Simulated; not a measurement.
BiTeI (Janus 2H monolayer), relaxed with r2SCAN. The sheet's in-plane cell has a = 4.277 Å, b = 4.277 Å (γ = 120.0°), and its outermost atoms lie 4.04 Å apart along the normal. Bi has 3 Te at 3.06 Å and 3 I at 3.33 Å; Te has 3 Bi at 3.06 Å; I has 3 Bi at 3.33 Å.

```xyz
3
Lattice="4.2767 0.0000 0.0000 -2.1384 3.7037 0.0000 0.0000 0.0000 31.3166" Properties=species:S:1:pos:R:3 pbc="T T F"
Bi    0.0000    2.4692    9.1410
Te    2.1384    1.2346   10.9518
I     2.1384    1.2346    6.9072
```
The sheet repeats along a and b alone.

The questions ask for values computed with a plane-wave code on this geometry. Note: simulated data, non-magnetic, for a generated structure that need not be the stable one.

Q: Is there a gap with LDA, and of what kind?

A: With LDA the valence top lies at Γ and the conduction bottom at K, 1.57 eV higher; the smallest vertical gap, at K–Γ (0.70 of the way from K), is 1.98 eV.

Q: Estimate the gap with PBE on 12×12×1.

A: The PBE gap is indirect, 1.65 eV (Γ to K), below the direct gap of 2.06 eV at K–Γ (0.70 of the way from K). The gap differs by +0.08 eV from LDA's.

Q: Estimate the gap with HSE06 on 6×6×1.

A: The HSE06 gap is indirect, 2.17 eV (K–Γ (0.70 of the way from K) to K), below the direct gap of 2.58 eV at K–Γ (0.70 of the way from K). The gap differs by +0.60 eV from LDA's.

Q: What does Hartree-Fock give for the gap (6×6×1 mesh)?

A: Hartree-Fock gives an indirect gap of 6.57 eV, from K–Γ (0.70 of the way from K) to K; the least direct gap is 7.05 eV at Γ–M (0.33 of the way from Γ). The gap differs by +5.00 eV from LDA's.

Q: Order these levels by the gap that they give, smallest first.
A. LDA
B. PBE
C. r2SCAN
D. HSE06
E. Hartree-Fock
F. r2SCANh
G. PBE0

A: A (1.57 eV), B (1.65 eV), C (1.86 eV), D (2.17 eV), F (2.27 eV), G (2.80 eV), E (6.57 eV).

Spin-orbit coupling is left out; in compounds of Pb, Bi, Tl or Hg it can lower a gap by up to about 1 eV, split its edges or invert the bands.

Where an edge lies off the special points, it is a point of the mesh or the k point where a search put PBE's edge or least direct gap, reused for the other functionals, whose own edges may lie a little apart.

The meshes of the hybrids are coarse, so their gaps aren't converged to the digits shown.

Cost: 9 timed runs behind this (inputs of 3 atoms) took 6.8 s to 7.4 min of wall time each (median 45 s), on 4 threads of Intel Xeon Platinum 8488C (Sapphire Rapids). Of these: LDA single point, 6.8 s; PBE band structure, 8.9 s; r2SCAN relaxation, 28 s; PBE relaxation, 45 s; PBE0 single point, 5 min; r2SCANh single point, 7.4 min. Launch command: `dft run input.yaml --threads 4 --pin off --max-ram 5529MiB --backend cpu --events-out ev --progress --plain --runs-dir out`. Each time covers all that its run computed. The hosts were shared, so the times are rough. The program was a development build.
